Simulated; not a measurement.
input.yaml

```yaml
crystal:
  lattice:
    - [3.9412588152, 0.0, 0.0]
    - [-1.9706294076, 3.4132302569, 0.0]
    - [0.0, 0.0, 6.2839948857]
  atoms:
    - { symbol: Er, position: [0.3333333333, 0.6666666667, 0.25], spin: 2.308 }
    - { symbol: Er, position: [0.6666666667, 0.3333333333, 0.75], spin: 2.308 }
hamiltonian:
  xc: rpbe
  pseudopotentials:
    kind: paw
    paw:
      Er: "pseudopotentials/Er.paw"
basis:
  ecutwfc: 420
  fft_grid_basis: typed
kpoints:
  mp_grid: { grid: [13, 13, 7], shift: [0, 0, 0] }
magnetization:
  spin_polarized: true
scf:
  occupations: { method: fermi_dirac, width: 0.05 }
output:
  stress: true
```

Terminal output

```
Warning: where this run starts from atoms, the 4f shell of Er (site 0, from 0) starts with a moment of 2.52 μB, by Hund's first rule and in the place of the 2.31 μB that the deck gives it, the electrons of either spin spread evenly over its orbitals. The first iterations hold it so, then one of them chooses the order of the orbitals in the run's own bands; that SCF has its whole band count from the start. From atoms the spins of two such shells start parallel, and a state with them opposed can lie lower; the other sense is tried behind the close alone, where the run goes by scf.lower_state_search: standard or full and nothing bars that. To start from spheres of the given moment, with no order chosen, type scf.initial_density.shell_occupations: []
Warning: where this run starts from atoms, the 4f shell of Er (site 1, from 0) starts with a moment of 2.52 μB, by Hund's first rule and in the place of the 2.31 μB that the deck gives it, the electrons of either spin spread evenly over its orbitals. The first iterations hold it so, then one of them chooses the order of the orbitals in the run's own bands; that SCF has its whole band count from the start. From atoms the spins of two such shells start parallel, and a state with them opposed can lie lower; the other sense is tried behind the close alone, where the run goes by scf.lower_state_search: standard or full and nothing bars that. To start from spheres of the given moment, with no order chosen, type scf.initial_density.shell_occupations: []
Engine: dft, x86_64-unknown-linux-gnu
Pseudopotentials: kind: paw
Pseudopotential: Er, paw, valence charge 22, recommended cutoff 420 eV (normal) 
Functional definition: RPBE
  parameter kappa = 0.804
  parameter beta = 0.06672455060314922
  exchange = rpbe_x(kappa = kappa, mu = beta*pi^2/3)
  correlation = pbe_c(beta = beta)
Crystal: 2 atoms, lattice volume = 84.535 Å³
Basis set: ecut = 420 eV, 1689 PW (Γ)
Bands: 30, of which v1, the nominal top of the filled ones, is band 22 counted from 1 (21 counted from 0)
Symmetry: 24 space group operations
Space group: P63/mmc (ITA 194), of the structure as read, at distance tolerance 4.4e-5 Å
Magnetic group: BNS 194.263 (UNI 1493), of the structure as read, at distance tolerance 4.4e-5 Å
k-points: 84 of 1183
Non-local potential: Er, projectors of the file, l = 0: 3, l = 1: 2, l = 2: 2, l = 3: 3
PAW form: soft (Blöchl's): semilocal exchange-correlation on the pseudo side does not see the compensation charge
PAW frozen core: Er, regenerated for the run's functional, and the local potential with it (the file was generated under x = pbe(κ = 0.804, μ = 0.2195149727645171), c = pbe(β = 0.06672455060314922))
PAW one-centre angular grid: Er, 590 points (default); XC on 64 Gauss nodes
Initial density: superposition of atomic densities (chi_scale 0.1, normalization cell)
Initial wavefunctions: pseudopotential atomic-orbital guess
Functional: x = rpbe, c = pbe(β = 0.06672455060314922)
SCF iter   1: F=—  HF=-24197.121972 eV  |F-HF|=—  |Δ(HF+E_count)|=         —  Δρ=5.95e-3 (↑5.95e-3 ↓4.39e-3)  dr2=1.07e-1  dr2_m=3.51e-3  M=4.882 μB ∫|m|=4.932 μB  β_m=0.30  ethr=3.10e-3  ⟨swp⟩=5.2  Hψ=19317  notcnv=0  defer=7
spin=Collinear: Kerker preconditioning applied to the charge; magnetization (m = ρ↑ − ρ↓) channel mixes plain (no charge-response kernel on spin).
SCF iter   2: F=—  HF=-24197.160156 eV  |F-HF|=—  |Δ(HF+E_count)|=   3.82e-2  Δρ=4.75e-3 (↑4.75e-3 ↓3.62e-3)  dr2=6.60e-2  dr2_m=3.19e-3  M=4.823 μB ∫|m|=4.915 μB  β_m=0.65  ethr=2.42e-4  ⟨swp⟩=2.3  Hψ=10599  notcnv=0  defer=59
SCF iter   3: F=—  HF=-24196.993822 eV  |F-HF|=—  |Δ(HF+E_count)|=   1.66e-1  Δρ=3.40e-3 (↑2.31e-3 ↓3.40e-3)  dr2=7.02e-3  dr2_m=5.08e-3  M=4.576 μB ∫|m|=4.899 μB  β_m=0.82  ethr=1.50e-4  ⟨swp⟩=3.0  Hψ=10098  notcnv=0  defer=67
SCF iter   4: F=—  HF=-24197.290761 eV  |F-HF|=—  |Δ(HF+E_count)|=         —  Δρ=1.88e-2 (↑2.47e-3 ↓1.88e-2)  dr2=5.90e-2  dr2_m=6.61e-2  M=4.685 μB ∫|m|=4.889 μB  β_m=0.82  ethr=1.60e-5  ⟨swp⟩=2.8  Hψ=12888  notcnv=0  defer=54
...
SCF iter  18: F=—  HF=-24197.659638 eV  |F-HF|=—  |Δ(HF+E_count)|=   1.74e-8  Δρ=1.08e-6 (↑5.81e-7 ↓1.08e-6)  dr2=1.93e-9  dr2_m=2.99e-10  M=5.724 μB ∫|m|=5.726 μB  β_m=1.00  ethr=4.47e-11  ⟨swp⟩=2.1  Hψ=9020  notcnv=0  defer=26
iter 19 met the thresholds in force, and the SCF goes on: an eigenvalue changes by 0.99 meV, over its tolerance of 0.50 meV (output.eigenvalues, Limitations)
SCF iter  19: F=-24197.659638 eV  HF=-24197.659638 eV  |F-HF|=3.89e-8  |Δ(HF+E_count)|=   6.27e-9  Δρ=7.26e-6 (↑1.13e-6 ↓7.26e-6)  dr2=3.60e-8  dr2_m=1.13e-8  M=5.724 μB ∫|m|=5.726 μB  β_m=1.00  ethr=4.39e-12  ⟨swp⟩=5.0  Hψ=23108  notcnv=0
iter 20 met the thresholds in force, and the SCF goes on: an eigenvalue changes by 0.51 meV, over its tolerance of 0.50 meV (output.eigenvalues, Limitations)
SCF iter  20: F=-24197.659638 eV  HF=-24197.659638 eV  |F-HF|=1.06e-8  |Δ(HF+E_count)|=  5.64e-10  Δρ=3.62e-6 (↑5.64e-7 ↓3.62e-6)  dr2=9.37e-9  dr2_m=2.70e-9  M=5.724 μB ∫|m|=5.726 μB  β_m=1.00  ethr=4.39e-12  ⟨swp⟩=1.8  Hψ=13121  notcnv=0
Mixer restart at iter 20: flushing history
SCF iter  21: F=-24197.659638 eV  HF=-24197.659638 eV  |F-HF|=4.57e-8  |Δ(HF+E_count)|=   1.33e-9  Δρ=6.85e-6 (↑8.84e-7 ↓6.85e-6)  dr2=3.67e-8  dr2_m=8.50e-9  M=5.724 μB ∫|m|=5.726 μB  ethr=4.39e-12  ⟨swp⟩=1.4  Hψ=16982  notcnv=0
SCF 1 converged in 21 iterations: F = -24197.659638 eV  dr2 = 3.67e-8
Symmetry: 4 space group operations
k-points: 322 of 1183
SCF iter   1: F=—  HF=-24197.121913 eV  |F-HF|=—  |Δ(HF+E_count)|=         —  Δρ=5.95e-3 (↑5.95e-3 ↓4.39e-3)  dr2=1.06e-1  dr2_m=3.51e-3  M=4.882 μB ∫|m|=4.932 μB  β_m=0.30  ethr=3.10e-3  ⟨swp⟩=5.1  Hψ=74219  notcnv=0  defer=14
spin=Collinear: Kerker preconditioning applied to the charge; magnetization (m = ρ↑ − ρ↓) channel mixes plain (no charge-response kernel on spin).
SCF iter   2: F=—  HF=-24197.160123 eV  |F-HF|=—  |Δ(HF+E_count)|=   3.82e-2  Δρ=4.75e-3 (↑4.75e-3 ↓3.63e-3)  dr2=6.60e-2  dr2_m=3.19e-3  M=4.823 μB ∫|m|=4.915 μB  β_m=0.65  ethr=2.42e-4  ⟨swp⟩=2.3  Hψ=40289  notcnv=0  defer=182
SCF iter   3: F=—  HF=-24196.995064 eV  |F-HF|=—  |Δ(HF+E_count)|=   1.65e-1  Δρ=3.40e-3 (↑2.31e-3 ↓3.40e-3)  dr2=7.12e-3  dr2_m=5.07e-3  M=4.577 μB ∫|m|=4.899 μB  β_m=0.82  ethr=1.50e-4  ⟨swp⟩=3.0  Hψ=38485  notcnv=0  defer=216
SCF iter   4: F=—  HF=-24197.293921 eV  |F-HF|=—  |Δ(HF+E_count)|=         —  Δρ=1.02e-1 (↑8.05e-3 ↓1.02e-1)  dr2=7.71e0  dr2_m=1.96e0  M=3.344 μB ∫|m|=3.538 μB  β_m=0.82  ethr=1.62e-5  ⟨swp⟩=2.8  Hψ=49233  notcnv=0  defer=165
Mixer restart at iter 4: flushing history
Step cancelled. What follows is not a result of the run: it is the report of the last solve that finished, which converged after 21 SCF iterations.
an eigenvalue changed by more than its tolerance at an iteration that met the thresholds in force, so the SCF went on 2 times, its first undamped step at iteration 20: the last check found none over its tolerance
Magnetization: 5.7239 μB (24.8619 up, 19.1381 down)
Absolute magnetization: 5.7224 μB (∫|ρ↑−ρ↓|, with the PAW one-centre terms)
Spin contamination: 0.0186 ħ² per cell (⟨S²⟩ above its minimum at these occupations)
Per-site moments (μB) at R_I (Å): [(2.65418465504652, 1.6002654680829749), (2.6541846550465205, 1.6002654680829749)]
Free energy (F): -24197.659638 eV
Harris-Foulkes:  -24197.659638 eV  (|F-HF|=4.57e-8)
Internal energy: -24197.502050 eV  (E = F + TS)
E sigma→0 (E₀):  -24197.580844 eV
Entropy (-TS):   -0.157588 eV (-78.794 meV/atom)
Fermi energy:    8.923699 eV
--- Per-component energies (eV) ---
  E_band       = -134.724956
  E_kinetic    = 739.179555
  E_local      = -10185.638032  (includes V_loc(G=0)·N_el)
  E_nonlocal   = 1365.542812
  E_hartree    = 4340.523329
  E_xc         = -384.174209
  E_vxc        = -446.405056  (∫ρ·V_xc dr)
  E_paw        = -14294.622914  (= ΣΔE_a)
  E_vpaw       = -288.475994  (= ΣTr[D̂ρ^β])
  E_aug_tail   = 0.000002  (compensation charges beyond the density's cutoff)
  E_ewald      = -5778.017747
  E_core_change = -0.294846  (= ΣΔE_core)
  E_smearing   = -0.157588  (= −TS)
  E_closure    = 0.000000  (closes the sum)
  Σ components = -24197.659638   (vs F -24197.659638, Δ=0.00e0)
--- Stress (GPa, compression-positive) ---
       -1.764005      -0.000000       0.000000
       -0.000000      -1.764005       0.000000
        0.000000       0.000000      -1.618907
  P = ⅓ Tr σ = -1.7156 GPa (-17.156 kbar)
End of that report.
Error: SIGTERM received: cancelled by the caller after 4 completed SCF iterations
```

The calculation hadn't finished when its time ran out.

Open f shells have many self-consistent states, so the state found may not be the lowest.

Cost: the RPBE equation of state behind this (2 atoms in its input) was stopped at its time limit after 17 min of wall time on 4 threads (processor not recorded). The program was a development build.
